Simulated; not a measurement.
The calculation used an electronic-structure code, DFT PBE, scalar-relativistic, plane waves, PAW. All cells share a 420 eV cutoff and Γ-centred k meshes spaced at most about 0.3 Å⁻¹ (2π included). No spin polarisation.

Temperature and zero-point effects are left out.

Two forms of Zn4Se3S were relaxed alike.

A.

```xyz
8
Lattice="5.6590 0.0000 0.0000 0.0000 5.6590 0.0000 0.0000 0.0000 5.6590" Properties=species:S:1:pos:R:3 pbc="T T T"
Zn    4.2814    4.2814    4.2814
Zn    4.2814    1.3777    1.3777
Zn    1.3777    4.2814    1.3777
Zn    1.3777    1.3777    4.2814
Se    2.8295    2.8295    0.0000
Se    2.8295    0.0000    2.8295
Se    0.0000    2.8295    2.8295
S     0.0000    0.0000    0.0000
```

B.

```xyz
8
Lattice="4.0031 0.0000 0.0000 0.0000 4.0031 0.0000 0.0000 0.0000 11.3162" Properties=species:S:1:pos:R:3 pbc="T T T"
Zn    2.0015    0.0000   10.0130
Zn    0.0000    2.0015    1.3031
Zn    2.0015    0.0000    4.2047
Zn    0.0000    2.0015    7.1115
Se    2.0015    2.0015    2.7546
Se    0.0000    0.0000    5.6581
Se    2.0015    2.0015    8.5616
S     0.0000    0.0000    0.0000
```

Question: Which arrangement of the elements on these sites is preferred, and by what margin?

Answer: They are level within the accuracy (under 1 meV/atom apart). The two share one framework of sites and differ in which element sits where. A has Se and S ordered on zinc blende sites, space group P-43m (No. 215), 22.7 Å³/atom and a gap of 1.32 eV on its mesh; B has Se and S ordered on zinc blende sites, space group P-4m2 (No. 115), 22.7 Å³/atom and a gap of 1.30 eV. Counting S or Se atoms around Zn (for each partner element, those within 1.25 times its shortest distance or 1.15 times the sum of covalent radii, where it is the nearest in units of that sum or under 1.3), A and B both have Zn 4. Both come from invented guesses.

Kohn–Sham gaps at this level usually fall short of measured ones. Cells relaxed within their symmetry can be saddle points.
